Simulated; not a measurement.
**Structure search for TaC6N**

Level of theory: DFT PBE, scalar-relativistic, plane waves, PAW. All cells share a 420 eV cutoff and Γ-centred k meshes spaced at most about 0.3 Å⁻¹ (about 0.25 or finer for metals, 2π included). No spin polarisation.

The zero of energy is the elements' standard structures at the same level (N₂ as a molecule); no fitted shifts are applied.

All energies are static (0 K, no zero-point motion). Larger cells and other orderings weren't all tried, so the list isn't exhaustive. No dispersion correction is applied, so the spacing and binding between layers, chains or molecules are poorly described (P-3m1, P1, P3m1, P6mm), and this can change margins and order among such cells. Spin–orbit coupling, which can matter for Ta, is left out. The reference form of C is held partly by dispersion forces, which this level lacks.

Invented guesses were relaxed alike, and ends that match in structure were merged. ΔE counts from the first row. Coordination counts C or N atoms around Ta (for each partner element, those within 1.25 times its shortest distance or 1.15 times the sum of covalent radii, where it is the nearest in units of that sum or under 1.3; a plus sign parts groups by distance over the sum of covalent radii). The ends were matched against large subsets of the Crystallography Open Database and the Materials Project, so a missing match doesn't prove that a structure is unreported.

| # | reached from | type and space group | atoms | Å³/atom | coordination | ΔE (meV/atom) | gap on mesh (eV) | in databases |
| --- | --- | --- | --- | --- | --- | --- | --- | --- |
| 1 | a cell proposed by chemical analogy | P-3m1 (No. 164) | 16 | 12.2 | Ta 3 | 0 | 0.00 | no match |
| 2 | a relaxed cell, shaken at random and relaxed again | P1 (No. 1) | 8 | 11.6 | Ta 3+1+3 | 42 | 0.00 | no match |
| 3 | a cell proposed by chemical analogy | P3m1 (No. 156) | 8 | 11.1 | Ta 3+6 | 82 | 0.00 | no match |
| 4 | a cell proposed by chemical analogy | P6mm (No. 183) | 8 | 13.2 | Ta 1+6 | 155 | 0.00 | no match |

The lowest: Space group P-3m1 (No. 164), trigonal, a = 2.592 Å, c = 33.541 Å. Around Ta lie 3 N at 1.96 Å and 6 Ta at 2.59 Å; C on its first site has 3 C at 1.50 Å; C on its second site is surrounded by 3 C at 1.50 Å; C on its third site has 3 C at 1.50 Å; around N lie 3 Ta at 1.96 Å; 3 more sites not described. Its energy over the elements is +0.46 eV/atom. A positive value: parting into the elements would lower its energy. An observed structure of this formula, if there is one, may be missing.

```cif
data_structure
_symmetry_space_group_name_H-M 'P 1'
_symmetry_Int_Tables_number 1
_cell_length_a 2.5923
_cell_length_b 2.5923
_cell_length_c 33.5406
_cell_angle_alpha 90.000
_cell_angle_beta 90.000
_cell_angle_gamma 120.000
_cell_volume 195.19
loop_
_atom_site_label
_atom_site_type_symbol
_atom_site_fract_x
_atom_site_fract_y
_atom_site_fract_z
_atom_site_occupancy
Ta1 Ta 0.66667 0.33333 0.95859 1
Ta2 Ta 0.33333 0.66667 0.04141 1
C1 C 0.00000 0.00000 0.56267 1
C2 C 0.66667 0.33333 0.56268 1
C3 C 0.66667 0.33333 0.68816 1
C4 C 0.33333 0.66667 0.68816 1
C5 C 0.00000 0.00000 0.43733 1
C6 C 0.33333 0.66667 0.43732 1
C7 C 0.33333 0.66667 0.31184 1
C8 C 0.66667 0.33333 0.31184 1
C9 C 0.00000 0.00000 0.18332 1
C10 C 0.33333 0.66667 0.18334 1
C11 C 0.00000 0.00000 0.81668 1
C12 C 0.66667 0.33333 0.81666 1
N1 N 0.00000 0.00000 0.92067 1
N2 N 0.00000 0.00000 0.07933 1
```

The second: Space group P1 (No. 1), triclinic, a = 2.605 Å, b = 2.605 Å, c = 15.761 Å, α = 90.8°, β = 93.4°, γ = 119.9°. Around Ta lie 3 N at 1.95–1.98 Å, 1 C at 2.36 Å, 6 Ta at 2.61 Å and 3 C at 2.73–2.74 Å; C on its first site is surrounded by 3 C at 1.50–1.51 Å and 1 Ta at 2.36 Å; around C on its second site lie 3 C at 1.50–1.51 Å; N is surrounded by 3 Ta at 1.95–1.98 Å; 4 more sites not described. Counting C or N atoms around Ta, the first has Ta 3 and the second has Ta 3+1+3. The first and the second both hold C–C nets. Cells relaxed within their symmetry can be saddle points.

```
CELL_PARAMETERS angstrom
2.60525 0.00000 0.00000
-1.29954 2.25803 0.00000
-0.94106 -0.79018 15.71314
ATOMIC_POSITIONS crystal
Ta 0.72325 0.89518 0.99458
C 0.63990 0.84546 0.84438
C 0.97543 0.51380 0.84880
C 0.33383 0.61859 0.57397
C 0.00048 0.95194 0.57395
C 0.94421 0.96223 0.29880
C 0.61091 0.29549 0.29882
N 0.10534 0.58397 0.07469
```

Some types were kept out of the candidates beforehand, so the set may lack a known form.
